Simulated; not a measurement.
# HgI2: a single-point run

The task is a single-point run on HgI2. The structure is shown as the input types it. The cell is built on a prototype (fluorite) and needn't be the phase found in nature.

Method: density functional or hybrid calculation with the settings of its input, plane waves (as first typed).

5 further runs of the same task are left out: 1 for a known fault of the program, 4 that didn't finish.

## (1) The starting structure

Symmetry: Fm-3m, No. 225, cubic system. Conventional cell: a = 7.679 Å, b = 7.679 Å, c = 7.679 Å, α = 90.00°, β = 90.00°, γ = 90.00°. Hg (site symmetry m-3m) has 8 I at 3.32 Å as nearest neighbours. I (site symmetry -43m) is surrounded by 4 Hg at 3.32 Å.

Coordinates:

```
CELL_PARAMETERS angstrom
0.00000 3.83937 3.83937
3.83937 0.00000 3.83937
3.83937 3.83937 0.00000
ATOMIC_POSITIONS crystal
Hg 0.00000 0.00000 0.00000
I 0.25000 0.25000 0.25000
I 0.75000 0.75000 0.75000
```

## (2) Input and run

input.yaml

```yaml
crystal:
  lattice:
    - [0.0, 3.8393698278, 3.8393698278]
    - [3.8393698278, 0.0, 3.8393698278]
    - [3.8393698278, 3.8393698278, 0.0]
  atoms:
    - { symbol: Hg, position: [0.0, 0.0, 0.0] }
    - { symbol: I, position: [0.25, 0.25, 0.25] }
    - { symbol: I, position: [0.75, 0.75, 0.75] }
kpoints:
  mp_grid: { grid: [1, 1, 1] }
hamiltonian:
  xc: pbe
scf:
  occupations: { method: fermi_dirac, width: 0.02 }
  n_extra_bands: 4
output:
  forces: true
  stress: true
  eigenvalues: true
```

The run is started by

```bash
$ dft run input.yaml --threads 4 --pin off --max-ram 3686MiB --backend cpu --events-out ev --progress --plain --runs-dir out
```

What happens when this is run?

The program finished normally. It gives a pressure of 16 GPa, which is large; a structure far from rest gives such values too, whatever the setting.

The suspect setting: kpoints.mp_grid.grid is [1, 1, 1]. One k-point can't sample the Brillouin zone of so small a cell.

Run again and compare: set kpoints.mp_grid.grid to [4, 4, 4].

Two timed runs behind this (inputs of 3 atoms) took 3.2 s of wall time each, on 4 threads (processor not recorded). For example: PBE single point, 3.2 s. The program was a development build.
